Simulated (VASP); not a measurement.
# KHO in VASP: density of states with PBE

Aim: the density of states of KHO with PBE.

Everything below comes from runs of VASP 6.6.1. Logs are shortened: lines on timing, memory, paths and dates and some standing lists are left out, and cuts for length are marked.

## (1) Starting point

The cell holds a slab with vacuum, 12 atoms: a = 7.959 Å, b = 6.001 Å, c = 11.077 Å, α = 90.00°, β = 90.00°, γ = 109.84°.

The cell was built by a generator and needn't be a form met in nature.

## (2) Density of states, PBE

POSCAR

```
KHO
1.0
    7.9589740000      0.0000000000      0.0000000000
   -2.0365740000      5.6453020000      0.0000000000
    0.0000000000      0.0000000000     11.0766280000
K H O
4 4 4
Direct
    0.0361550000      0.7550720000      0.2627210000
    0.4330100000      0.7275840000      0.0946700000
    0.9310440000      0.2288240000      0.0849080000
    0.5298700000      0.2349020000      0.2516420000
    0.2293870000      0.2749700000      0.2182190000
    0.2687190000      0.1914750000      0.0439950000
    0.7609890000      0.6864130000      0.1285490000
    0.7041910000      0.7790520000      0.3008690000
    0.1891220000      0.4080700000      0.2679140000
    0.2790400000      0.0514770000      0.0940140000
    0.7839180000      0.5552230000      0.0766620000
    0.6649750000      0.9216150000      0.2520110000
```

INCAR.step1

```
SYSTEM = KHO
  PREC = Accurate
  ENCUT = 520
  EDIFF = 1E-6
  ISMEAR = -1
  SIGMA = 0.1
  LREAL = .False.
  LASPH = .True.
  NELM = 100
  ALGO = Fast
  ISIF = 2
  LWAVE = .False.
  LCHARG = .True.
  GGA = PE
  NBANDS = 44
```

KPOINTS.step1

```
Automatic mesh
0
Gamma
  3 3 1
  0.5 0 0
```

INCAR.step2

```
SYSTEM = KHO
  PREC = Accurate
  ENCUT = 520
  EDIFF = 1E-6
  ISMEAR = 0
  SIGMA = 0.1
  LREAL = .False.
  LASPH = .True.
  NELM = 100
  ALGO = Fast
  ISIF = 2
  LWAVE = .False.
  LCHARG = .False.
  GGA = PE
  LORBIT = 10
  NBANDS = 44
  NEDOS = 1001
  ICHARG = 11
```

KPOINTS.step2

```
Automatic mesh
0
Gamma
  5 5 1
  0 0 0
```

Potentials or basis: VASP PAW PBE potentials, release 64 (K_sv, H, O).

Command:

```sh
cat potpaw_PBE.64/K_sv/POTCAR potpaw_PBE.64/H/POTCAR potpaw_PBE.64/O/POTCAR > POTCAR
cp INCAR.step1 INCAR
cp KPOINTS.step1 KPOINTS
mpirun -np 1 vasp_std > vasp.out
cp INCAR.step2 INCAR
cp KPOINTS.step2 KPOINTS
mpirun -np 1 vasp_std > vasp.out
```

OUTCAR:

```text
SYSTEM = KHO
   PREC = Accurate
   ENCUT = 520
   EDIFF = 1E-6
   ISMEAR = 0
   LREAL = .False.
   LASPH = .True.
   NELM = 100
   ISIF = 2
   GGA = PE
   LORBIT = 10
   ICHARG = 11

 ion  position               nearest neighbor table
   1  0.036  0.755  0.263-   9 2.75  10 2.84  11 2.84   3 3.57   2 3.72   3 3.78
   2  0.433  0.728  0.095-  12 2.52  10 2.63   4 3.36   1 3.72   4 3.73
   3  0.931  0.229  0.085-  11 2.60   9 2.83   1 3.57   4 3.70   1 3.78
   4  0.530  0.235  0.252-  12 2.46  10 2.60   2 3.36   3 3.70   2 3.73
   5  0.229  0.275  0.218-   9 1.10
   6  0.269  0.191  0.044-  10 1.03
   7  0.761  0.686  0.129-  11 1.04
   8  0.704  0.779  0.301-  12 1.14
   9  0.189  0.408  0.268-   5 1.10   1 2.75   3 2.83
  10  0.279  0.051  0.094-   6 1.03   4 2.60   2 2.63   1 2.84
  11  0.784  0.555  0.077-   7 1.04   3 2.60   1 2.84
  12  0.665  0.922  0.252-   8 1.14   4 2.46   2 2.52

  Warning from LATTYP: Monoclinic adjustment (A1->A3, A2->A1, A3->A2)!
  LATTYP: Found a simple monoclinic cell.
 ALAT       =     6.0014221922
 B/A-ratio  =     1.8456671844
 C/A-ratio  =     1.3261813192
 COS(beta)  =    -0.3393485635

  Lattice vectors:

 A1 = (  -2.0365740000,   5.6453020000,   0.0000000000)
 A2 = (   0.0000000000,   0.0000000000,  11.0766280000)
 A3 = (   7.9589740000,   0.0000000000,   0.0000000000)

Analysis of symmetry for initial positions (statically):
=====================================================================
 Subroutine PRICEL returns:
 Original cell was already a primitive cell.

 Routine SETGRP: Setting up the symmetry group for a
 simple monoclinic supercell.

 Subroutine GETGRP returns: Found  1 space group operations
 (whereof  1 operations were pure point group operations)
 out of a pool of  4 trial point group operations.

The static configuration has the point symmetry C_1 .

Analysis of symmetry for dynamics (positions and initial velocities):
=====================================================================
 Subroutine PRICEL returns:
 Original cell was already a primitive cell.

 Routine SETGRP: Setting up the symmetry group for a
 simple monoclinic supercell.

 Subroutine GETGRP returns: Found  1 space group operations
 (whereof  1 operations were pure point group operations)
 out of a pool of  4 trial point group operations.

[... 132 lines left out ...]
   LORBIT       =     10    0 simple, 1 ext, 2 COOP (PROOUT), +10 PAW based schemes
   GGA     = PE    functional components
   LHFCALC =     F    Hartree Fock is set to
   AEXX    =    0.0000 exact exchange contribution
   IVDW    =     0    specifies the selected vdW correction
   LEPSILON=     F    determine dielectric tensor
   LRPA    =     F    only Hartree local field effects (RPA)
 non-spin polarized calculation
 RMM-DIIS sequential band-by-band and
 Gauss-broadening in eV      SIGMA  =   0.10
  energy-cutoff  :      520.00
  volume of cell :      497.68
 maximum number of plane-waves:     13427

 number of electron      64.0000001 magnetization

 Free energy of the ion-electron system (eV)
  ---------------------------------------------------
  ext. energy  EPLUGINS =         0.00000000
  ---------------------------------------------------
  free energy    TOTEN  =       -50.27780202 eV

  energy without entropy =      -50.27780202  energy(sigma->0) =      -50.27780202

 E-fermi :  -2.4350     XC(G=0):  -3.9860

 val. band max:       -2.9059279532   @ k =  -0.4000   0.4000   0.0000
 cond. band min:      -0.5508802722   @ k =   0.0000   0.0000   0.0000
 fundamental gap:      2.3550476811
 Fermi energy:        -2.4349879540

 k-point     1 :       0.0000    0.0000    0.0000
  band No.  band energies     occupation
      1     -32.3883      2.00000
      2     -32.1233      2.00000
      3     -31.9723      2.00000
      4     -31.9183      2.00000
      5     -19.9119      2.00000
      6     -19.5084      2.00000
[... 600 lines left out ...]
     43       3.2913      0.00000
     44       3.5480      0.00000

------------------------ aborting loop because EDIFF is reached ----------------------------------------

  FORCE on cell =-STRESS in cart. coord.  units (eV):
  Direction    XX          YY          ZZ          XY          YZ          ZX
  --------------------------------------------------------------------------------------
  -------------------------------------------------------------------------------------
  Total       -3.9881533     -8.2202128     -5.1101180      7.4150902      2.1905197      0.3974021
  in kB      -12.8389820    -26.4631664    -16.4509006     23.8712513      7.0518963      1.2793485
  external PRESSURE =     -18.5843497 kB  Pullay stress =       0.0000000 kB

 VOLUME and BASIS-vectors are now :
 -----------------------------------------------------------------------------
  energy-cutoff  :      520.00
  volume of cell :      497.68
      direct lattice vectors                 reciprocal lattice vectors
     7.958974000  0.000000000  0.000000000     0.125644336  0.045326891  0.000000000
    -2.036574000  5.645302000  0.000000000     0.000000000  0.177138442  0.000000000
     0.000000000  0.000000000 11.076628000     0.000000000  0.000000000  0.090280183

 POSITION                                       TOTAL-FORCE (eV/Angst)
 -----------------------------------------------------------------------------------
     -1.25000      4.26261      2.91006         0.405168     -0.005319     -0.185814
      1.96454      4.10743      1.04862        -0.160396     -0.335984     -0.171256
      6.94414      1.29178      0.94049        -0.130571     -0.089763      0.193730
      3.73883      1.32609      2.78734         0.014190      0.464505      0.134097
      1.26569      1.55229      2.41713        -2.060230      2.260667      1.632415
      1.74877      1.08093      0.48732         1.063484     -2.011127      1.102604
      4.65876      3.87501      1.42389         0.788353     -1.524452     -1.417773
      4.01804      4.39798      3.33261        -2.703696      3.381045     -2.041707
      0.67415      2.30368      2.96758         1.790254     -2.107814     -2.221115
      2.11604      0.29060      1.04136        -1.054667      1.775347     -0.879568
      5.10843      3.13440      0.84916        -0.971351      1.433378      1.889493
      3.41558      5.20280      2.79143         3.019462     -3.240483      1.964893
 -----------------------------------------------------------------------------------
    total drift:                               -0.000416     -0.000469     -0.000211

  FREE ENERGIE OF THE ION-ELECTRON SYSTEM (eV)
  ---------------------------------------------------
  free  energy   TOTEN  =       -50.2778020184 eV

  energy  without entropy=      -50.2778020184  energy(sigma->0) =      -50.27780202

 total charge

# of ion       s       p       d       tot
------------------------------------------
    1        1.956   5.573   0.028   7.557
    2        1.961   5.579   0.038   7.578
    3        1.958   5.575   0.031   7.563
    4        1.961   5.581   0.040   7.582
    5        0.519   0.067   0.000   0.586
    6        0.581   0.085   0.000   0.666
    7        0.574   0.088   0.000   0.662
    8        0.502   0.047   0.000   0.548
    9        1.559   3.380   0.000   4.939
   10        1.558   3.445   0.000   5.003
   11        1.560   3.421   0.000   4.981
   12        1.562   3.376   0.000   4.939
--------------------------------------------------
tot         16.250  36.217   0.137  52.604
```

OUTCAR.step1:

```text
SYSTEM = KHO
   PREC = Accurate
   ENCUT = 520
   EDIFF = 1E-6
   ISMEAR = -1
   LREAL = .False.
   LASPH = .True.
[... 479 lines left out ...]
      2.11604      0.29060      1.04136        -1.054768      1.775456     -0.879736
      5.10843      3.13440      0.84916        -0.971359      1.433372      1.889505
      3.41558      5.20280      2.79143         3.019481     -3.240379      1.964960
 -----------------------------------------------------------------------------------
    total drift:                               -0.000648     -0.000115      0.000139

  FREE ENERGIE OF THE ION-ELECTRON SYSTEM (eV)
  ---------------------------------------------------
  free  energy   TOTEN  =       -50.2774913434 eV

  energy  without entropy=      -50.2774783070  energy(sigma->0) =      -50.27748483
```

OSZICAR.step1:

```text
N       E                     dE             d eps       ncg     rms          rms(c)
DAV:   1     0.555608267112E+03    0.55561E+03   -0.26933E+04   464   0.117E+03
DAV:   2     0.176787451596E+02   -0.53793E+03   -0.51918E+03   564   0.323E+02
DAV:   3    -0.598771209518E+02   -0.77556E+02   -0.77051E+02   608   0.106E+02
[... 18 lines left out ...]
RMM:  22    -0.502774782783E+02   -0.10107E-04   -0.81810E-05   776   0.304E-02    0.132E-02
RMM:  23    -0.502774848749E+02   -0.65965E-05   -0.47462E-05   760   0.230E-02    0.967E-03
RMM:  24    -0.502774884131E+02   -0.35382E-05   -0.26239E-05   737   0.177E-02    0.653E-03
RMM:  25    -0.502774903657E+02   -0.19526E-05   -0.16350E-05   714   0.137E-02    0.504E-03
RMM:  26    -0.502774913434E+02   -0.97770E-06   -0.94707E-06   681   0.107E-02
   1 F= -.50277491E+02 E0= -.50277485E+02  d E =-.130364E-04
```

It took 11 min on 1 thread of Intel Xeon 6975P-C (Granite Rapids), shared host; peak memory 0.62 GiB.

Results:

| Quantity | Value |
| --- | --- |
| Valence electrons inside the program's atomic spheres | K 7.56, 7.58; H 0.59, 0.67, 0.66, 0.55; O 4.94, 5.00, 4.98 |

States per cell in windows of 1 eV (zero at the valence-band top; states under -8 eV left out):
```tsv
from (eV)	total	O12_p	O10_p	O11_p	O9_p	K1_d	K3_d
-8.0	0.00	0.00	0.00	0.00	0.00	0.00	0.00
-7.0	0.00	0.00	0.00	0.00	0.00	0.00	0.00
-6.0	0.00	0.00	0.00	0.00	0.00	0.00	0.00
-5.0	4.00	0.75	0.93	0.10	0.01	0.00	0.00
-4.0	4.00	0.16	0.10	0.80	0.79	0.00	0.00
-3.0	0.00	0.00	0.00	0.00	0.00	0.00	0.00
-2.0	0.97	0.24	0.29	0.03	0.02	0.00	0.00
-1.0	14.10	2.17	2.06	2.43	1.99	0.02	0.02
0.0	0.93	0.02	0.01	0.01	0.53	0.00	0.00
1.0	0.00	0.00	0.00	0.00	0.00	0.00	0.00
2.0	1.02	0.04	0.01	0.01	0.01	0.00	0.00
3.0	2.98	0.15	0.08	0.04	0.03	0.01	0.01
4.0	4.58	0.08	0.07	0.04	0.05	0.03	0.03
5.0	7.73	0.11	0.10	0.08	0.08	0.18	0.14
6.0	7.68	0.06	0.07	0.09	0.08	0.42	0.34
7.0	0.00	0.00	0.00	0.00	0.00	0.00	0.00
```
